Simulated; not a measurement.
Two states of GdPd

```yaml
crystal:
  lattice:
    - [3.44448, -0.00198, 0.05887]
    - [-0.00198, 3.51535, 0.08477]
    - [0.05887, 0.08477, 3.53751]
  atoms:
    - { symbol: Gd, position: [0.86739, 0.99656, 0.02898] }
    - { symbol: Pd, position: [0.38952, 0.45949, 0.51182] }
```

Single point with r2SCAN. Cutoff 500 eV, PAW datasets, 5×5×5 Γ-centred k mesh, fermi-dirac filling (width 0.1 eV).

State A: no moments (no spin polarisation). State B: Gd1 up (collinear spin).

Problem. Which state is lower, and how do they differ?

Solution. State B is lower by 3983.3 meV an atom at zero smearing; in free energy at this smearing B lies -3963.4 meV an atom from A.

```json
{"state": "A", "free energy (meV/atom)": "3963.4", "largest moment in a small sphere (μB)": "0.00", "net moment (μB/cell)": "0.00", "gap on mesh (eV)": "metal", "pressure (GPa)": "3.1", "largest force (eV/Å)": "0.51"}
{"state": "B", "free energy (meV/atom)": "0.0", "largest moment in a small sphere (μB)": "7.14", "net moment (μB/cell)": "7.55", "gap on mesh (eV)": "metal", "pressure (GPa)": "3.2", "largest force (eV/Å)": "0.46"}
```

Origin: a cell with some sites substituted, so it need not be a known compound. Caveats: the k mesh is coarse if the cell is a metal; f shells without a U or exact exchange are poorly placed; open f shell without moments.

Time and hardware: of two timed runs behind this (inputs of 2 atoms), the shorter took 71 s of wall time and the longer 1.8 min, on one thread (processor not recorded). The program was a development build.
